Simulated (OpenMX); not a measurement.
# MgSe (Pmmm) in OpenMX: a series of runs

Runs on MgSe. Level: PBE. Tasks: single point.

Everything below comes from runs of OpenMX 3.8.5. Logs are shortened: lines on timing, memory, paths and dates and some standing lists are left out, and cuts for length are marked.

## (1) The crystal as given

It takes space group Pmmm (No. 47, orthorhombic). Conventional cell: a = 3.054 Å, b = 3.112 Å, c = 4.877 Å, α = 90.00°, β = 90.00°, γ = 90.00°. Around Mg (site symmetry mmm) lie 4 Se at 2.89 Å and 4 Mg at 3.05 to 3.11 Å. Se (site symmetry mmm) is surrounded by 4 Mg at 2.89 Å and 4 Se at 3.05 to 3.11 Å.

The cell was built by a generator and needn't be a form met in nature.

## (2) Single point, PBE

MgSe.dat

```
System.CurrrentDirectory             ./
System.Name                          MgSe
DATA.PATH                            ./DFT_DATA13
level.of.stdout                      1
level.of.fileout                     0
Species.Number                       2
<Definition.of.Atomic.Species
  Mg  Mg7.0-s3p2d1           Mg_PBE13
  Se  Se7.0-s3p2d2           Se_PBE13
Definition.of.Atomic.Species>

Atoms.Number                         2
Atoms.SpeciesAndCoordinates.Unit     FRAC
<Atoms.SpeciesAndCoordinates
    1  Mg    0.0000000000    0.0000000000    0.0000000000   4.000  4.000
    2  Se    0.0000000000    0.5000000000    0.5000000000   3.000  3.000
Atoms.SpeciesAndCoordinates>

Atoms.UnitVectors.Unit               Ang
<Atoms.UnitVectors
     3.0541022600    0.0000000000    0.0000000000
     0.0000000000    3.1121116000    0.0000000000
     0.0000000000    0.0000000000    4.8771131200
Atoms.UnitVectors>

scf.XcType                           GGA-PBE
scf.SpinPolarization                 off
scf.ElectronicTemperature            580.226
scf.energycutoff                     500.0
scf.maxIter                          100
scf.EigenvalueSolver                 band
scf.Kgrid                            7 7 5
scf.Mixing.Type                      rmm-diisk
scf.Init.Mixing.Weight               0.05
scf.Min.Mixing.Weight                0.001
scf.Max.Mixing.Weight                0.3
scf.Mixing.History                   25
scf.Mixing.StartPulay                8
scf.criterion                        1.0e-8
scf.stress.tensor                    on
MD.Type                              nomd
```

Potentials or basis: OpenMX 2013 PBE set, Mg7.0-s3p2d1, Se7.0-s3p2d2, grid cutoff 500 Ry.

Command:

```sh
$ openmx MgSe.dat -nt 1 > MgSe.std
```

MgSe.out:

```text
Required cutoff energy (Ryd) for 3D-grids = 500.0000
      Used cutoff energy (Ryd) for 3D-grids = 522.6771, 503.3735, 475.9226
  Num. of grids of a-, b-, and c-axes = 42, 42, 64

  Num.Grid1.    42
  Num.Grid2.    42
  Num.Grid3.    64

  Cell_Volume =    312.822565061328 (Bohr^3)
  GridVol     =      0.002770891485 (Bohr^3)
  Cell vectors (bohr) of the grid cell (gtv)
    gtv_a =  0.137414676488,  0.000000000000,  0.000000000000
    gtv_b =  0.000000000000,  0.140024718330,  0.000000000000
    gtv_c =  0.000000000000,  0.000000000000,  0.144006365814
    |gtv_a| =  0.137414676488
    |gtv_b| =  0.140024718330
    |gtv_c| =  0.144006365814

***********************************************************

***********************************************************
                  SCF history at MD= 1
***********************************************************

   SCF=   1  NormRD=  1.000000000000  Uele= -13.053920928728
   SCF=   2  NormRD=  0.921439045899  Uele= -13.065755612296
   SCF=   3  NormRD=  0.363948557777  Uele= -13.109544433767
   SCF=   4  NormRD=  0.246049662101  Uele= -13.141417974820
   SCF=   5  NormRD=  0.178117831065  Uele= -13.163967155249
   SCF=   6  NormRD=  0.128470356890  Uele= -13.180250203491
   SCF=   7  NormRD=  0.092413514479  Uele= -13.192165648334
   SCF=   8  NormRD=  0.066497287998  Uele= -13.200912058870
   SCF=   9  NormRD=  0.002214025668  Uele= -13.224386748182
   SCF=  10  NormRD=  0.002676936231  Uele= -13.224952948862
   SCF=  11  NormRD=  0.000482419412  Uele= -13.224902439846
   SCF=  12  NormRD=  0.000022592356  Uele= -13.224934471290
   SCF=  13  NormRD=  0.000002083327  Uele= -13.224934654585
   SCF=  14  NormRD=  0.000000042902  Uele= -13.224934374611
   SCF=  15  NormRD=  0.000000003554  Uele= -13.224934376941

***********************************************************
        Total energy (Hartree) at MD = 1
***********************************************************

  Uele.        -13.224934376941

  Ukin.         41.616645366199
  UH0.        -388.574837143131
  UH1.           0.008619497769
  Una.         -27.524786532453
  Unl.         -15.886130698748
  Uxc0.         -5.810900864892
  Uxc1.         -5.810900864892
  Ucore.       352.526072214273
  Uhub.          0.000000000000
  Ucs.           0.000000000000
  Uzs.           0.000000000000
  Uzo.           0.000000000000
  Uef.           0.000000000000
  UvdW           0.000000000000
  Utot.        -49.456219025875

  Note:
[... 19 lines left out ...]
  (see also PRB 72, 045121(2005) for the energy contributions)

  Chemical potential (Hartree)      -0.145735076914

***********************************************************
           Eigenvalues (Hartree) of SCF KS-eq.
***********************************************************

   Chemical Potential (Hatree) =  -0.14573507691353
   Number of States            =  13.99999999999996
   Eigenvalues
              Up-spin           Down-spin

   kloop=0
   k1=  -0.42857 k2=  -0.42857 k3=  -0.40000

    1   -1.73987726323869  -1.73987726323869
    2   -1.73875733295262  -1.73875733295262
    3   -1.73755273858326  -1.73755273858326
    4   -0.57691880272575  -0.57691880272575
    5   -0.28985164883494  -0.28985164883494
    6   -0.27643034759216  -0.27643034759216
    7   -0.25209947576343  -0.25209947576343
    8   -0.09591605572085  -0.09591605572085
    9   -0.03450772741232  -0.03450772741232
   10   -0.01224164588575  -0.01224164588575
   11    0.02418470009566   0.02418470009566
   12    0.07219714496846   0.07219714496846
   13    0.22722206212930   0.22722206212930
   14    0.27823465682173   0.27823465682173
   [... 19 higher levels ...]

   kloop=1
   k1=  -0.42857 k2=  -0.42857 k3=  -0.20000

    1   -1.73990661344485  -1.73990661344485
    2   -1.73880233597061  -1.73880233597061
    3   -1.73760599708563  -1.73760599708563
    4   -0.57799306772200  -0.57799306772200
    5   -0.29412974746022  -0.29412974746022
    6   -0.28038851741848  -0.28038851741848
    7   -0.23307302044267  -0.23307302044267
    8   -0.09413567549213  -0.09413567549213
    9   -0.02476591161134  -0.02476591161134
   10   -0.00236771670257  -0.00236771670257
   11    0.01583900867006   0.01583900867006
   12    0.08342120959932   0.08342120959932
   13    0.15853379060501   0.15853379060501
   14    0.19104317245035   0.19104317245035
   [... 19 higher levels ...]

   [... 120 further k-points ...]

   kloop=122
   k1=   0.00000 k2=  -0.00000 k3=   0.00000

    1   -1.73901678952151  -1.73901678952151
    2   -1.73803110568125  -1.73803110568125
    3   -1.73766600288662  -1.73766600288662
    4   -0.67077197501712  -0.67077197501712
    5   -0.31744047014136  -0.31744047014136
    6   -0.27174591672084  -0.27174591672084
    7   -0.12749254563873  -0.12749254563873
    8   -0.10862580209089  -0.10862580209089
    9    0.07138773091928   0.07138773091928
   10    0.12735086526959   0.12735086526959
   11    0.18034129103156   0.18034129103156
   12    0.26647689001925   0.26647689001925
   13    0.28344611784588   0.28344611784588
   14    0.29448136956948   0.29448136956948
   [... 19 higher levels ...]

***********************************************************
                   Mulliken populations
***********************************************************

  Total spin moment (muB)   0.000000000

                    Up spin      Down spin     Sum           Diff
      1   Mg      3.939684437  3.939684437   7.879368873   0.000000000
      2   Se      3.060315563  3.060315563   6.120631127   0.000000000

 Sum of MulP: up   =     7.00000 down          =     7.00000
              total=    14.00000 ideal(neutral)=    14.00000

  Decomposed Mulliken populations

    1   Mg          Up spin      Down spin     Sum           Diff
            multiple
  s           0    0.373482015  0.373482015   0.746964029   0.000000000
   sum over m      0.373482015  0.373482015   0.746964029   0.000000000
  s           1   -0.000519046 -0.000519046  -0.001038093   0.000000000
   sum over m     -0.000519046 -0.000519046  -0.001038093   0.000000000
  s           2   -0.001001819 -0.001001819  -0.002003639   0.000000000
   sum over m     -0.001001819 -0.001001819  -0.002003639   0.000000000
   sum over m+mul  0.371961149  0.371961149   0.743922297   0.000000000
  px          0    0.999987699  0.999987699   1.999975398   0.000000000
  py          0    0.999944755  0.999944755   1.999889510   0.000000000
  pz          0    0.999831285  0.999831285   1.999662570   0.000000000
   sum over m      2.999763739  2.999763739   5.999527478   0.000000000
  px          1    0.133150475  0.133150475   0.266300950   0.000000000
  py          1    0.133101681  0.133101681   0.266203363   0.000000000
  pz          1    0.126840910  0.126840910   0.253681820   0.000000000
   sum over m      0.393093066  0.393093066   0.786186133   0.000000000
   sum over m+mul  3.392856805  3.392856805   6.785713611   0.000000000
  d3z^2-r^2   0    0.047582804  0.047582804   0.095165608   0.000000000
  dx^2-y^2    0    0.031239685  0.031239685   0.062479370   0.000000000
  dxy         0    0.019657620  0.019657620   0.039315241   0.000000000
  dxz         0    0.024602413  0.024602413   0.049204826   0.000000000
  dyz         0    0.051783960  0.051783960   0.103567920   0.000000000
   sum over m      0.174866483  0.174866483   0.349732965   0.000000000
   sum over m+mul  0.174866483  0.174866483   0.349732965   0.000000000

    2   Se          Up spin      Down spin     Sum           Diff
            multiple
  s           0    0.969641532  0.969641532   1.939283063   0.000000000
   sum over m      0.969641532  0.969641532   1.939283063   0.000000000
  s           1    0.023791856  0.023791856   0.047583711   0.000000000
   sum over m      0.023791856  0.023791856   0.047583711   0.000000000
  s           2    0.001109148  0.001109148   0.002218296   0.000000000
   sum over m      0.001109148  0.001109148   0.002218296   0.000000000
   sum over m+mul  0.994542535  0.994542535   1.989085070   0.000000000
  px          0    0.648051822  0.648051822   1.296103643   0.000000000
  py          0    0.680714510  0.680714510   1.361429020   0.000000000
  pz          0    0.673550186  0.673550186   1.347100372   0.000000000
   sum over m      2.002316518  2.002316518   4.004633036   0.000000000
  px          1   -0.003495769 -0.003495769  -0.006991538   0.000000000
  py          1    0.003598914  0.003598914   0.007197829   0.000000000
  pz          1    0.001075771  0.001075771   0.002151543   0.000000000
   sum over m      0.001178917  0.001178917   0.002357833   0.000000000
   sum over m+mul  2.003495435  2.003495435   4.006990870   0.000000000
  d3z^2-r^2   0    0.024924294  0.024924294   0.049848588   0.000000000
  dx^2-y^2    0    0.033122155  0.033122155   0.066244311   0.000000000
  dxy         0    0.007736712  0.007736712   0.015473424   0.000000000
  dxz         0    0.006000729  0.006000729   0.012001458   0.000000000
  dyz         0    0.012972724  0.012972724   0.025945447   0.000000000
   sum over m      0.084756614  0.084756614   0.169513228   0.000000000
  d3z^2-r^2   1   -0.001419778 -0.001419778  -0.002839557   0.000000000
  dx^2-y^2    1   -0.004615437 -0.004615437  -0.009230874   0.000000000
  dxy         1   -0.005526010 -0.005526010  -0.011052021   0.000000000
  dxz         1   -0.010847622 -0.010847622  -0.021695245   0.000000000
  dyz         1   -0.000070173 -0.000070173  -0.000140346   0.000000000
   sum over m     -0.022479021 -0.022479021  -0.044958041   0.000000000
   sum over m+mul  0.062277593  0.062277593   0.124555187   0.000000000

***********************************************************
       xyz-coordinates (Ang) and forces (Hartree/Bohr)
***********************************************************

<coordinates.forces
  2
    1    Mg     0.00000   0.00000   0.00000   0.000000000005 -0.000000000000 -0.000000000000
    2    Se     0.00000   1.55606   2.43856  -0.000000000006 -0.000000000000  0.000000000000
coordinates.forces>

***********************************************************
       Fractional coordinates of the final structure
***********************************************************

     1     Mg     0.00000000000000   0.00000000000000   0.00000000000000
     2     Se     0.00000000000000   0.50000000000000   0.50000000000000
```

Wall time 49 s (1 thread of Arm Neoverse V2, shared host); peak memory 0.85 GiB.

What came out:

```yaml
Free_energy: -1345.7831 eV
Pressure: 0.3 GPa
Band_gap_on_the_k_mesh: none (metal or under the smearing width)
Mulliken_charges: Mg +0.12; Se -0.12 e
```

Levels at points of the mesh, in eV from the Fermi level:
```
           k point  band 5  band 6  band 7  band 8  band 9  band 10
(0.00, 0.00, 0.00)   -4.67   -3.43    0.50    1.01    5.91     7.43
```

Caveat: Mulliken charges move with the basis; the basis of atomic orbitals isn't converged, which shifts pressures, moduli and gaps.

## (3) Single point, PBE

This run uses another cell than the first one, of 24.10 Å³/atom, 1.040 times its volume.

Edit MgSe.dat of step 2 so:

```diff
@@ -20,5 +20,5 @@
 <Atoms.UnitVectors
-     3.0541022600    0.0000000000    0.0000000000
-     0.0000000000    3.1121116000    0.0000000000
-     0.0000000000    0.0000000000    4.8771131200
+     3.0942924249    0.0000000000    0.0000000000
+     0.0000000000    3.1530651333    0.0000000000
+     0.0000000000    0.0000000000    4.9412930210
 Atoms.UnitVectors>
```

Potentials or basis: OpenMX 2013 PBE set, Mg7.0-s3p2d1, Se7.0-s3p2d2, grid cutoff 500 Ry.

Command:

```sh
$ openmx MgSe.dat -nt 1 > MgSe.std
```

MgSe.out:

```text
Required cutoff energy (Ryd) for 3D-grids = 500.0000
      Used cutoff energy (Ryd) for 3D-grids = 509.1877, 490.3823, 463.6399
  Num. of grids of a-, b-, and c-axes = 42, 42, 64

  Num.Grid1.    42
  Num.Grid2.    42
  Num.Grid3.    64

  Cell_Volume =    325.335467659578 (Bohr^3)
  GridVol     =      0.002881727144 (Bohr^3)
  Cell vectors (bohr) of the grid cell (gtv)
    gtv_a =  0.139222971705,  0.000000000000,  0.000000000000
    gtv_b =  0.000000000000,  0.141867360145,  0.000000000000
    gtv_c =  0.000000000000,  0.000000000000,  0.145901403734
    |gtv_a| =  0.139222971705
    |gtv_b| =  0.141867360145
    |gtv_c| =  0.145901403734

***********************************************************

[... 190 lines left out ...]
  pz          1    0.000298598  0.000298598   0.000597196   0.000000000
   sum over m      0.000543305  0.000543305   0.001086609   0.000000000
   sum over m+mul  2.010006823  2.010006823   4.020013645   0.000000000
  d3z^2-r^2   0    0.022824128  0.022824128   0.045648256   0.000000000
  dx^2-y^2    0    0.030185928  0.030185928   0.060371856   0.000000000
  dxy         0    0.007270808  0.007270808   0.014541616   0.000000000
  dxz         0    0.005256550  0.005256550   0.010513099   0.000000000
  dyz         0    0.012346935  0.012346935   0.024693870   0.000000000
   sum over m      0.077884349  0.077884349   0.155768698   0.000000000
  d3z^2-r^2   1   -0.000842896 -0.000842896  -0.001685793   0.000000000
  dx^2-y^2    1   -0.004167128 -0.004167128  -0.008334256   0.000000000
  dxy         1   -0.004596872 -0.004596872  -0.009193745   0.000000000
  dxz         1   -0.011193247 -0.011193247  -0.022386494   0.000000000
  dyz         1    0.000652829  0.000652829   0.001305658   0.000000000
   sum over m     -0.020147315 -0.020147315  -0.040294630   0.000000000
   sum over m+mul  0.057737034  0.057737034   0.115474068   0.000000000

***********************************************************
       xyz-coordinates (Ang) and forces (Hartree/Bohr)
***********************************************************

<coordinates.forces
  2
    1    Mg     0.00000   0.00000   0.00000   0.000000000005  0.000000000000 -0.000000000000
    2    Se     0.00000   1.57653   2.47065  -0.000000000005  0.000000000000  0.000000000000
coordinates.forces>

***********************************************************
       Fractional coordinates of the final structure
***********************************************************

     1     Mg     0.00000000000000   0.00000000000000   0.00000000000000
     2     Se     0.00000000000000   0.50000000000000   0.50000000000000
```

It took 47 s on 1 thread of Arm Neoverse V2, shared host; peak memory 0.83 GiB.

Results:

```yaml
Free_energy: -1345.7760 eV
Pressure: -1.4 GPa
Band_gap_on_the_k_mesh: none (metal or under the smearing width)
Mulliken_charges: Mg +0.13; Se -0.13 e
```

Levels at points of the mesh, in eV from the Fermi level:
| k point | band 3 | band 4 | band 5 | band 6 | band 7 | band 8 | band 9 | band 10 | band 11 | band 12 |
| --- | --- | --- | --- | --- | --- | --- | --- | --- | --- | --- |
| (0.00, 0.00, 0.00) | -43.35 | -14.05 | -4.48 | -3.38 | 0.46 | 0.95 | 5.88 | 7.45 | 8.55 | 10.83 |

Caveat: Mulliken charges move with the basis; the basis of atomic orbitals isn't converged, which shifts pressures, moduli and gaps.

## (4) Single point, PBE

This run uses another cell than the first one, of 25.03 Å³/atom, 1.080 times its volume.

Edit MgSe.dat of step 3 so:

```diff
@@ -20,5 +20,5 @@
 <Atoms.UnitVectors
-     3.0942924249    0.0000000000    0.0000000000
-     0.0000000000    3.1530651333    0.0000000000
-     0.0000000000    0.0000000000    4.9412930210
+     3.1334648420    0.0000000000    0.0000000000
+     0.0000000000    3.1929815876    0.0000000000
+     0.0000000000    0.0000000000    5.0038476747
 Atoms.UnitVectors>
```

Command:

```sh
$ openmx MgSe.dat -nt 1 > MgSe.std
```

Wall time 51 s (1 thread of Arm Neoverse V2, shared host); peak memory 0.87 GiB.

Results (log left out):

```
Free energy            : -1345.7522 eV
Pressure               : -2.8 GPa
Band gap on the k mesh : none (metal or under the smearing width)
Mulliken charges       : Mg +0.14; Se -0.14 e
```

Levels at points of the mesh, in eV from the Fermi level:
```
           k point  band 5  band 6  band 7  band 8  band 9  band 10
(0.00, 0.00, 0.00)   -4.31   -3.33    0.42    0.89    5.86     7.46
```

Caveat: Mulliken charges move with the basis; the basis of atomic orbitals isn't converged, which shifts pressures, moduli and gaps.

## (5) Overview

```tsv
cell	gap on the mesh (eV)	pressure (GPa)
Pmmm, 23.18 Å³/atom	none	0.3
Pmmm, 24.1 Å³/atom	none	-1.4
Pmmm, 25.03 Å³/atom	none	-2.8
```

Alike in all rows: task single point; level PBE; potentials or basis OpenMX 2013 PBE set, Mg7.0-s3p2d1, Se7.0-s3p2d2, grid cutoff 500 Ry; no spin polarisation; k mesh 7 × 7 × 5; smearing fermi-dirac 0.05 eV.

Caveats: the basis of atomic orbitals isn't converged, which shifts pressures, moduli and gaps.

Absolute energies hang on the potentials; compare differences alone.
